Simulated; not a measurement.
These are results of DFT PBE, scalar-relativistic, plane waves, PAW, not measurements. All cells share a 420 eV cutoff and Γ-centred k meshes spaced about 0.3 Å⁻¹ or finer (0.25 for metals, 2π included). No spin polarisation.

Temperature and zero-point effects are left out.

Compare these two cells of SnP4, each relaxed at this level.

A.

```xyz
5
Lattice="3.2918 0.0000 0.0000 -1.6459 2.8508 0.0000 0.0000 0.0000 11.9223" Properties=species:S:1:pos:R:3 pbc="T T T"
Sn    0.0000    0.0000    0.0000
P     0.0000    1.9005    2.6705
P     1.6459    0.9503    3.9153
P     1.6459    0.9503    9.2518
P     0.0000    1.9005    8.0071
```

B.

```xyz
5
Lattice="1.6869 0.9739 9.5684 -1.6869 0.9739 9.5684 0.0000 -1.9479 9.5684" Properties=species:S:1:pos:R:3 pbc="T T T"
Sn    0.0000    0.0000    0.0000
P     0.0000    0.0000   12.1763
P     0.0000    0.0000   22.9649
P     0.0000    0.0000    5.7402
P     0.0000    0.0000   16.5287
```

Problem. Which is lower in energy, and by how much?

Solution. A is lower, by 11 meV/atom. A has space group P-3m1 (No. 164), 22.4 Å³/atom and no gap on its mesh; B has space group R-3m (No. 166), 18.9 Å³/atom and no gap. A and B both hold P–P nets. Even the lower one lies +0.06 eV/atom against the reference forms of the elements (uncorrected), so neither is stable at this level. In A, Sn is surrounded by 6 P at 3.28 Å and 6 Sn at 3.29 Å; P on its first site is surrounded by 3 P at 2.27 Å, 3 Sn at 3.28 Å and 6 P at 3.29 Å; P on its second site is surrounded by 3 P at 2.27 Å. In B, Sn is surrounded by 6 P at 3.26 Å and 6 Sn at 3.37 Å; P on its first site is surrounded by 3 P at 2.30 Å and 3 Sn at 3.26 Å; P on its second site is surrounded by 3 P at 2.30 Å and 3 P at 2.73 Å. Both come from trial cells of a structure search, whose lowest cell (P-1, 21.4 Å³/atom) lies 52 meV/atom below the lower of the two.

The k mesh leaves some 4 meV/atom of noise in the energy of each metallic cell. No dispersion correction is applied, so the spacing and binding between layers, chains or molecules are poorly described (P-3m1, R-3m), and this can change margins and order among such cells. Cells relaxed within their symmetry can be saddle points. Some structure types and database cells were kept out of the candidates from the start, so a known form may be missing.

Run times: 3 of the runs behind this (PBE cell relaxation; inputs of 5 to 10 atoms) took 72 s to 19 min of wall time each, on one thread of Intel Xeon at 2.5 GHz (Skylake/Cascade Lake). Launch command: `dft run input.yaml --threads 1 --pin off --max-ram 2560MiB --backend cpu --events-out ev --progress --plain --runs-dir out`. The hosts were shared, and the program was a development build.
